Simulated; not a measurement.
Method: DFT PBE, scalar-relativistic, plane waves, PAW. All cells share a 420 eV cutoff and Γ-centred k meshes spaced at most about 0.3 Å⁻¹ (about 0.25 or finer for metals, 2π included). No spin polarisation in the final relaxations.

These are static total energies at zero pressure. All come from trial cells, and lower structures may exist.

Question: Which of these relaxed structures of SnGe₃ is the lowest in energy?
A.

```
CELL_PARAMETERS angstrom
3.38053 0.00000 0.00000
0.00000 3.38053 0.00000
0.00000 0.00000 7.52281
ATOMIC_POSITIONS crystal
Sn 0.00000 0.00000 0.00000
Ge 0.50000 0.50000 0.71473
Ge 0.00000 0.00000 0.50000
Ge 0.50000 0.50000 0.28527
```

B.

```
CELL_PARAMETERS angstrom
-1.99112 1.99112 5.62051
1.99112 -1.99112 5.62051
1.99112 1.99112 -5.62051
ATOMIC_POSITIONS crystal
Sn 0.50000 0.50000 0.00000
Ge 0.24002 0.24002 0.00000
Ge 0.75998 0.75998 0.00000
Ge 0.00000 0.00000 0.00000
```

C.

```
CELL_PARAMETERS angstrom
4.42686 0.00000 0.00000
0.00000 4.42686 0.00000
0.00000 0.00000 4.42686
ATOMIC_POSITIONS crystal
Sn 0.00000 0.00000 0.00000
Ge 0.00000 0.50000 0.50000
Ge 0.50000 0.00000 0.50000
Ge 0.50000 0.50000 0.00000
```

D.

```
CELL_PARAMETERS angstrom
4.89977 0.00000 0.00000
-2.44988 4.24332 0.00000
0.00000 0.00000 5.45086
ATOMIC_POSITIONS crystal
Sn 0.00000 0.00000 0.50000
Ge 0.33333 0.66667 0.00000
Ge 0.66667 0.33333 0.00000
Ge 0.00000 0.00000 0.00000
```

Answer: B. It has space group I4/mmm (No. 139); the next, A, with space group P4/mmm (No. 123), lies 35 meV/atom higher. Counting Ge atoms around Sn (those within 1.25 times the shortest such distance or 1.15 times the sum of covalent radii; a plus sign parts nearer from farther groups; the shortest distance is added where it is long for a bond), the lowest has Sn 6 and the next has Sn 8+2 from 3.2 Å. Even the lowest lies +0.23 eV/atom against the elements.

Cells relaxed within their symmetry can be saddle points. Some structure types and database cells were kept out of the candidates from the start, so a known form may be missing.

Time and hardware: 4 of the runs behind this (PBE cell relaxation; inputs of 4 atoms) took 77 s to 12 min of wall time each, on one thread of Intel Xeon at 2.5 GHz (Skylake/Cascade Lake). Launch command: `dft run input.yaml --threads 1 --pin off --max-ram 2560MiB --backend cpu --events-out ev --progress --plain --runs-dir out`. The hosts were shared with other jobs. The program was a development build.
